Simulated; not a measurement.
The structure comes from a relaxation in the same program, started in the zincblende type, and has space group F-43m. Whether it is a known phase or the ground state wasn't checked.

An input for TiSi and the output that it gave: DFT, PBE, all-electron LAPW, scalar-relativistic.

Command: `dft run input.yaml --threads 1 --pin off --max-ram 2048MiB --backend cpu --events-out ev --progress --plain --runs-dir out` The run took 31 s on 1 thread of Arm Neoverse V1, with other jobs on the host, peak memory 0.31 GiB.

```yaml
crystal:
  lattice:
    - [0.0, 2.8954153913, 2.8954153913]
    - [2.8954153913, 0.0, 2.8954153913]
    - [2.8954153913, 2.8954153913, 0.0]
  atoms:
    - { symbol: Ti, position: [0.0, 0.0, 0.0] }
    - { symbol: Si, position: [0.25, 0.25, 0.25] }
kpoints:
  mp_grid: { grid: [12, 12, 12] }
  band_path:
    path:
      - [0.0, 0.0, 0.0]
      - [-0.5, -0.5, 0.0]
      - [-0.375, -0.375, 0.25]
      - [-0.375, 0.0, 0.375]
      - [0.0, 0.0, 0.0]
      - [0.0, 0.0, 0.5]
      - [-0.5, -0.25, 0.25]
      - [-0.5, -0.5, 0.0]
    npoints: 14
scf:
  occupations: { method: fermi_dirac, width: 0.05 }
hamiltonian:
  xc: pbe
  pseudopotentials: { kind: all_electron, lapw: { basis_error: 0.001 } }
output:
  forces: true
  stress: true
  eigenvalues: true
  fatbands: true
  populations: true
  dos: { projected: true, de: 0.2, e_range: [-14, 8] }
```

What the program printed:

```
Ti: projections on atomic orbitals take those of the free atom 1s2 2s2 2p6 3s2 3p6 3d2 4s2, of charge +0.00 (hamiltonian.pseudopotentials.projection_atoms)
Si: projections on atomic orbitals take those of the free atom 1s2 2s2 2p6 3s2 3p2, of charge +0.00 (hamiltonian.pseudopotentials.projection_atoms)
LAPW: plane waves up to 7.912 Å⁻¹, error target 1.0e-3 eV per atom; small_component_spin mean_spin; Si in spheres of 1.144 Å, 12 of its electrons in bands, Dirac shells []; Ti in spheres of 1.363 Å, 12 of its electrons in bands, Dirac shells []
Engine: dft
Pseudopotentials: kind: all_electron
Pseudopotential: Ti, LAPW, valence charge 12, Koelling and Harmon's equation, gaussian nucleus
Pseudopotential: Si, LAPW, valence charge 12, Koelling and Harmon's equation, gaussian nucleus
Functional definition: PBE
  parameter kappa = 0.804
  parameter beta = 0.06672455060314922
  exchange = pbe_x(kappa = kappa, mu = beta*pi^2/3)
  correlation = pbe_c(beta = beta)
Crystal: 2 atoms, lattice volume = 48.547 Å³
Basis set: ecut = 238.51673269656257 eV, 411 PW (Γ), exchange–correlation at level 2
Bands: 16, of which v1, the nominal top of the filled ones, is band 12 counted from 1 (11 counted from 0)
Symmetry: 24 space group operations
Space group: F-43m (ITA 216), of the structure as read, at distance tolerance 3.6e-5 Å
k-points: 72 of 1728 (time reversal used)
Non-local potential: Ti, projectors of the file, none
Non-local potential: Si, projectors of the file, none
Initial density: superposition of atomic densities (chi_scale 0.1, normalization cell, long waves kept (reshape's long-wave potential 0.00 eV rms))
Initial wavefunctions: plane waves of lowest kinetic energy (no species holds an atomic orbital)
Functional: x = pbe(κ = 0.804, μ = 0.2195149727645171), c = pbe(β = 0.06672455060314922)
iter 1 solved again at ethr=6.86e-3 eV; its pass at ethr=1.00e-1 eV (dr2=1.65e0 eV) is discarded
SCF iter   1: F=—  HF=-31124.823821 eV  |F-HF|=—  |Δ(HF+E_count)|=         —  Δρ=4.36e-2  dr2=1.65e0  ethr=6.86e-3  ⟨swp⟩=2.0  Hψ=8142  notcnv=0
preconditioner: auto → none  [insulator: Δε(μ)=0.623 eV  Ē_g=4.800 eV  σ=0.050 eV  W_gap=1.00  n_scr=14 (ndim 8)  ℏωp=15.1 eV  f_vac=0.000  D(μ)=0.00/eV (n_scr^D=0)  ε∞_Penn≈10.9]
SCF iter   2: F=—  HF=-31125.536114 eV  |F-HF|=—  |Δ(HF+E_count)|=   7.12e-1  Δρ=5.87e-2  dr2=3.22e0  ethr=6.86e-3  ⟨swp⟩=3.0  Hψ=3987  notcnv=0  recentre
SCF iter   3: F=—  HF=-31124.486953 eV  |F-HF|=—  |Δ(HF+E_count)|=    1.05e0  Δρ=2.26e-2  dr2=3.92e-1  ethr=6.86e-3  ⟨swp⟩=3.0  Hψ=3774  notcnv=0
iter 4 solved again at ethr=2.76e-5 eV; its pass at ethr=1.63e-3 eV (dr2=6.62e-3 eV) is discarded
SCF iter   4: F=—  HF=-31124.399590 eV  |F-HF|=—  |Δ(HF+E_count)|=   8.74e-2  Δρ=4.07e-3  dr2=6.63e-3  ethr=2.76e-5  ⟨swp⟩=2.0  Hψ=5869  notcnv=0
SCF iter   5: F=—  HF=-31124.399935 eV  |F-HF|=—  |Δ(HF+E_count)|=         —  Δρ=5.65e-4  dr2=1.04e-4  ethr=2.76e-5  ⟨swp⟩=2.0  Hψ=3266  notcnv=0
the basis was enlarged: its passes take 459.8 KiB over the memory plan, 1 of 1 planned eigensolver slots
SCF iter   6: F=—  HF=-31124.399998 eV  |F-HF|=—  |Δ(HF+E_count)|=   6.32e-5  Δρ=1.60e-4  dr2=2.11e-5  ethr=4.34e-7  ⟨swp⟩=3.0  Hψ=3488  notcnv=0
SCF iter   7: F=—  HF=-31124.399993 eV  |F-HF|=—  |Δ(HF+E_count)|=   4.89e-6  Δρ=1.97e-5  dr2=3.19e-7  ethr=8.79e-8  ⟨swp⟩=2.0  Hψ=3266  notcnv=0  defer=1
SCF iter   8: F=-31124.399993 eV  HF=-31124.399993 eV  |F-HF|=4.62e-10  |Δ(HF+E_count)|=   9.93e-8  Δρ=1.86e-6  dr2=1.85e-9  ethr=1.33e-9  ⟨swp⟩=2.6  Hψ=3312  notcnv=0
SCF 1 converged in 8 iterations: F = -31124.399993 eV  dr2 = 1.85e-9
NSCF: frozen V_eff on 99 k-points
SCF converged after 8 iterations
Free energy (F): -31124.399993 eV
Harris-Foulkes:  -31124.399993 eV  (|F-HF|=4.62e-10)
Internal energy: -31124.396202 eV  (E = F + TS)
E sigma→0 (E₀):  -31124.398098 eV
Entropy (-TS):   -0.003791 eV (-1.895 meV/atom)
Fermi energy:    6.588930 eV
--- Per-component energies (eV) ---
  E_band       = -970.061151
  E_kinetic    = 31370.986006
  E_xc         = -1714.245487
  E_electrostatic = -60781.136721  (all electrons and nuclei)
  E_smearing   = -0.003791  (= −TS)
  E_closure    = 0.000000  (closes the sum)
  E_atoms      = -31113.477933  (free atoms, spherical and without spin; not in F)
  Σ components = -31124.399993   (vs F -31124.399993, Δ=0.00e0)
  Basis errors (estimates in eV, not in F): energy 3.9e-4 per atom: plane waves 3.4e-4 (2.0e-4 summed), levels above the bands 5.4e-21, relativity 1.1e-8, radial functions 4.9e-5, core shells 1.4e-7; eigenvalues (radial functions only) 1.3e-6; not estimated: angular momenta, meshes, grids; target (lapw.basis_error) 1.0e-3; muffin-tin radii Si 1.144 Å, Ti 1.363 Å
--- Forces (eV/Å), atoms counted from 1 ---
  atom   1  Ti     0.00000000    -0.00000000     0.00000000
  atom   2  Si    -0.00000000     0.00000000     0.00000000
  max |Σ_I F_I| component: 9.25e-17 eV/Å
--- Stress (GPa, compression-positive) ---
        0.007930       0.000000       0.000000
        0.000000       0.007930      -0.000000
        0.000000      -0.000000       0.007930
  P = ⅓ Tr σ = 0.0079 GPa (0.079 kbar)
--- Band table (eV; the first three rows and the last of 72) ---
  k-point 0: bands = ["-125.7598", "-81.7866", "-81.7866", "-81.7866", "-50.3551", "-26.6088", "-26.6088", "-26.6088", "-1.3381", "5.5871", "5.5871", "5.5871", "7.6131", "7.6131", "12.1778", "12.6629"]
  k-point 1: bands = ["-125.7598", "-81.7866", "-81.7866", "-81.7866", "-50.3550", "-26.6102", "-26.6090", "-26.6090", "-1.2640", "5.4886", "5.6139", "5.6139", "7.5961", "7.5961", "11.7379", "12.4894"]
  k-point 2: bands = ["-125.7598", "-81.7866", "-81.7866", "-81.7866", "-50.3548", "-26.6139", "-26.6096", "-26.6096", "-1.0502", "5.2247", "5.6829", "5.6829", "7.5668", "7.5668", "10.7136", "12.1064"]
  k-point 71: bands = ["-125.7598", "-81.7866", "-81.7866", "-81.7866", "-50.3535", "-26.6245", "-26.6209", "-26.6166", "0.6543", "4.7283", "5.2402", "6.3500", "6.7215", "7.5799", "8.1625", "8.7163"]
--- Löwdin populations: 2 sites ---
  site symbol       q [e]
     0     Ti     21.1841
     1     Si     14.7622
  spilling = 0.001492 (of n_electrons = 36.000000)
```
